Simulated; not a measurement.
A 6-atom cell of BaMgF₄ built on the fluorite structure (relaxed group P4/mmm) at its r2SCAN geometry, run at 2 levels of theory. The cell comes from a prototype generator: it can be a known phase or a hypothetical one. Spin polarisation is off.

The HSE06 input:
```yaml
crystal:
  lattice:
    - [3.8349722124, 0.0, 0.0]
    - [0.0, 3.8349722124, 0.0]
    - [0.0, 0.0, 5.925524516]
  atoms:
    - { symbol: Ba, position: [0.0, 0.0, 0.0] }
    - { symbol: F, position: [0.0, 0.5, 0.7060634748] }
    - { symbol: F, position: [0.0, 0.5, 0.2939365252] }
    - { symbol: Mg, position: [0.5, 0.5, 0.5] }
    - { symbol: F, position: [0.5, 0.0, 0.2939365252] }
    - { symbol: F, position: [0.5, 0.0, 0.7060634748] }
kpoints:
  mp_grid: { grid: [4, 4, 4] }
  band_path:
    path:
      - [0.0, 0.0, 0.0]
      - [0.0, 0.5, 0.0]
      - [0.5, 0.5, 0.0]
      - [0.0, 0.0, 0.5]
      - [0.0, 0.5, 0.5]
      - [0.5, 0.5, 0.5]
      - [0.364583, 0.364583, -0.5]
    npoints: 1
hamiltonian:
  xc: hse06
scf:
  occupations: { method: fixed }
  n_extra_bands: 5
output:
  forces: true
  stress: true
  eigenvalues: true
```

Main results, then, where recorded, the levels near the gap in eV from the Fermi energy (columns number the bands from 0), one row a point of the path (Γ, X, M, Z, R, A, A–Z (0.27)):
```
Crystal: 6 atoms, lattice volume = 87.147 Å³
Symmetry: 16 space group operations
Space group: P4/mmm (ITA 123)
```
```
Basis set: ecut = 420 eV, 1723 PW (Γ)
k-points: 18 of 64
Exchange kernel: α = 0.2500, screened, ω = 0.2079 Å⁻¹, Wigner–Seitz truncation, v(0) = 1035.8270 eV·Å³, q-mesh 4×4×4
hybrid outer 1: dexx = +1.616e-2 eV, tail = 6.98e-5 eV
hybrid outer 2: dexx = +5.828e-7 eV, tail = 3.86e-8 eV, Δε = 2.06e-3 eV, ΔF = 5.68e-3 eV/Å
hybrid SCF converged: 2 outer / 12 inner (+2 warm-up)
Free energy (F): -11120.873891 eV
Fermi energy:    2.589228 eV
--- Forces (eV/Å), atoms counted from 1 ---
  atom   1  Ba      0.00000      0.00000      0.00000
  atom   2  F       0.00000      0.00000      0.08488
  atom   3  F       0.00000      0.00000    -0.08488
  atom   4  Mg      0.00000      0.00000      0.00000
  atom   5  F       0.00000      0.00000    -0.08488
  atom   6  F       0.00000      0.00000      0.08488
--- Stress (GPa, compression-positive) ---
        0.675519       0.000000       0.000000
        0.000000       0.675519       0.000000
        0.000000       0.000000      -0.007677
  P = ⅓ Tr σ = 0.4478 GPa (4.478 kbar)
```
```tsv
band_20	band_21	band_22	band_23	band_24	band_25	band_26
-0.484	-0.484	-0.454	-0.340	7.070	9.641	10.168
-1.025	-0.920	-0.831	0.000	9.771	10.511	10.867
-0.549	-0.398	-0.253	-0.171	7.565	13.008	13.065
-0.709	-0.709	-0.279	-0.279	7.805	9.474	10.511
-0.954	-0.678	-0.582	-0.055	10.126	10.866	10.910
-0.270	-0.214	-0.069	-0.069	7.760	12.219	12.219
-0.476	-0.355	-0.203	0.017	8.244	11.455	12.331
```

The HSE06 gap is indirect, 7.05 eV (A–Z (0.27 of the way from A) to Γ), below the direct gap of 7.41 eV at Γ.

**Question.** In the first input these blocks are replaced (the band path and keys that only write files left aside):
```yaml
hamiltonian:
  xc: pbe0
```
What comes out?

**Answer.**
```
Basis set: ecut = 420 eV, 1723 PW (Γ)
k-points: 18 of 64
hybrid outer 1: dexx = +2.106e-2 eV, tail = 9.39e-5 eV
hybrid outer 2: dexx = +1.107e-6 eV, tail = 6.59e-8 eV, Δε = 2.70e-3 eV, ΔF = 5.26e-3 eV/Å
hybrid SCF converged: 2 outer / 11 inner (+2 warm-up)
Free energy (F): -11120.452149 eV
Fermi energy:    2.179943 eV
--- Forces (eV/Å), atoms counted from 1 ---
  atom   1  Ba      0.00000      0.00000      0.00000
  atom   2  F       0.00000      0.00000      0.08197
  atom   3  F       0.00000      0.00000    -0.08197
  atom   4  Mg      0.00000      0.00000      0.00000
  atom   5  F       0.00000      0.00000    -0.08197
  atom   6  F       0.00000      0.00000      0.08197
--- Stress (GPa, compression-positive) ---
        0.589228       0.000000       0.000000
        0.000000       0.589228       0.000000
        0.000000       0.000000      -0.088055
  P = ⅓ Tr σ = 0.3635 GPa (3.635 kbar)
```
```tsv
band_20	band_21	band_22	band_23	band_24	band_25	band_26
-0.489	-0.489	-0.458	-0.340	7.834	10.417	10.946
-1.032	-0.926	-0.839	0.000	10.548	11.292	11.658
-0.553	-0.403	-0.256	-0.175	8.343	13.798	13.855
-0.713	-0.713	-0.282	-0.282	8.579	10.247	11.294
-0.966	-0.682	-0.584	-0.054	10.909	11.646	11.701
-0.274	-0.220	-0.069	-0.069	8.542	13.000	13.000
-0.480	-0.359	-0.203	0.016	9.026	12.234	13.122
```
PBE0 gives an indirect gap of 7.82 eV, from A–Z (0.27 of the way from A) to Γ; the least direct gap is 8.17 eV at Γ. With the atoms held, the mean pressure is +0.4 GPa (compression positive). The stress of a hybrid is loosely converged here.

Totals of different functionals can't be compared.

Spin-orbit coupling is left out.

The meshes of the hybrids are coarse, so their gaps aren't converged to the digits shown.

Wall time of the runs with 6 atoms in the input: PBE band structure, 2.7 s; PBE relaxation, 14 s; r2SCAN relaxation, 16 s; PBE0 single point, 45 s; HSE06 single point, 46 s. They ran on 4 threads of Arm Neoverse V1. Launch command: `dft run input.yaml --threads 4 --pin off --max-ram 6451MiB --backend cpu --events-out ev --progress --plain --runs-dir out`. Each time covers all that its run computed. The hosts were shared, so the times are rough. The program was a development build.
